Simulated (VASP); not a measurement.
Input of a VASP 6.6.1 run:

File INCAR:

```
ALGO = Normal
EDIFF = 1E-6
ENCUT = 520
GGA = PE
GGA_COMPAT = F
ISIF = 2
ISMEAR = 1
KPAR = 4
LASPH = T
LCHARG = F
LMAXMIX = 4
LORBIT = 11
LREAL = F
LSORBIT = T
LWAVE = F
MAGMOM = 0 0 0 0 0 0 0 0 0 0 0 0 0 0 0 0 0 0 0 0 0 0 0 0
NBANDS = 74
NELM = 80
PREC = Accurate
SIGMA = 0.1
```

Contents of KPOINTS:

```
k-points
0
Gamma
  16 16 4
```

Contents of POSCAR:

```
Re                                      
1.0
    2.7757631600      0.0000000000      0.0000000000
   -1.3878815800      2.4038813900      0.0000000000
    0.0000000000      0.0000000000     17.9016609400
  Re            
     8
Direct
     0.0000000000000000    0.0000000000000000    0.0000000000000000
     0.3333330000000032    0.6666669999999968    0.1250000000000000
     0.0000000000000000    0.0000000000000000    0.2500000000000000
     0.3333330000000032    0.6666669999999968    0.3750000000000000
     0.6666669999999968    0.3333330000000032    0.5000000000000000
     0.3333330000000032    0.6666669999999968    0.6250000000000000
     0.6666669999999968    0.3333330000000032    0.7500000000000000
     0.3333330000000032    0.6666669999999968    0.8750000000000000
```

Potentials or basis: VASP PAW PBE potentials, release 64 (Re).

The run is started by

```bash
$ cat potpaw_PBE.64/Re/POTCAR > POTCAR
$ mpirun -np 4 vasp_ncl > vasp.out
```

What does it give for the largest force?

0.008 eV/Å.

Predict the net moment.

0.00 μB per cell.

What does it give for the pressure?

0.7 GPa.

Forces on the atoms (eV/Å):
```
Re   0.000  0.000 -0.008
Re   0.000  0.000  0.000
Re   0.000  0.000  0.008
Re   0.000  0.000  0.000
Re   0.000  0.000 -0.008
Re   0.000  0.000  0.000
Re   0.000  0.000  0.008
Re   0.000  0.000  0.000
```

Cost: the PBE single point with spin-orbit coupling behind this (8 atoms in its input) took 16 min of wall time on 4 MPI ranks of Intel Xeon Platinum 8488C (Sapphire Rapids). The host was shared with other jobs.
